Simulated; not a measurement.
Level of theory: DFT PBE, scalar-relativistic, plane waves, PAW. The screen uses 420 eV, coarse Γ-centred meshes (up to 0.6 Å⁻¹ on the start cell), Gaussian smearing of 0.2 eV, tolerances of 0.08 eV/Å and 0.8 GPa and 16 steps at most, with the symmetry of each start kept. No spin polarisation. Energies are free energies per atom, good to about 0.1 eV/atom between metallic cells, end volumes are rough, and groups of ends are read at 0.1 Å.

Two trial cells of Ti5Ge3, not yet relaxed:

A.

```
CELL_PARAMETERS angstrom
3.14319 0.00000 0.00000
0.00000 3.14319 0.00000
0.00000 0.00000 12.44657
ATOMIC_POSITIONS crystal
Ti 0.00000 0.00000 0.87323
Ti 0.00000 0.00000 0.12677
Ti 0.00000 0.00000 0.37484
Ti 0.00000 0.00000 0.62516
Ti 0.50000 0.50000 0.00000
Ge 0.50000 0.50000 0.24994
Ge 0.50000 0.50000 0.50000
Ge 0.50000 0.50000 0.75006
```

B.

```
CELL_PARAMETERS angstrom
7.45000 0.00000 0.00000
-3.72500 6.45189 0.00000
0.00000 0.00000 5.14000
ATOMIC_POSITIONS crystal
Ti 0.33333 0.66667 0.00000
Ti 0.33333 0.66667 0.50000
Ti 0.76400 0.76400 0.25000
Ti 0.00000 0.23600 0.25000
Ti 0.23600 0.00000 0.25000
Ti 0.66667 0.33333 0.50000
Ti 0.66667 0.33333 0.00000
Ti 0.23600 0.23600 0.75000
Ti 0.00000 0.76400 0.75000
Ti 0.76400 0.00000 0.75000
Ge 0.59900 0.00000 0.25000
Ge 0.00000 0.59900 0.25000
Ge 0.40100 0.40100 0.25000
Ge 0.00000 0.40100 0.75000
Ge 0.40100 0.00000 0.75000
Ge 0.59900 0.59900 0.75000
```

Task: Which is lower as given, and which after relaxing?

Result: As given, B is lower by 0.40 eV/atom. Relaxed, B is lower by 0.31 eV/atom, so the order holds. A goes from P4/mmm at 15.4 Å³/atom to P4/mmm at 16.3 Å³/atom and gains 0.12 eV/atom. B goes from P6_3/mcm at 15.4 Å³/atom to P6_3/mcm at 16.2 Å³/atom and gains 0.03 eV/atom. The closest pair in A goes from Ti–Ge at 2.70 Å to Ti–Ge at 2.69 Å. The closest pair in B goes from Ti–Ti at 2.57 Å to Ti–Ge at 2.59 Å. At the end: counting Ge atoms around Ti (those within 1.25 times the shortest such distance or 1.15 times the sum of covalent radii; a slash parts the counts of unlike sites), A has Ti 2/4/8 and B has Ti 5/6.

Timing: of two of the runs behind this (PBE cell relaxation; inputs of 8 to 16 atoms), the shorter took 22 s of wall time and the longer 33 s, on one thread of Intel Xeon 6975P-C (Granite Rapids). Launch command: `dft run input.yaml --threads 1 --pin off --max-ram 2560MiB --backend cpu --events-out ev --progress --plain --runs-dir out`. The hosts were shared, and the program was a development build.
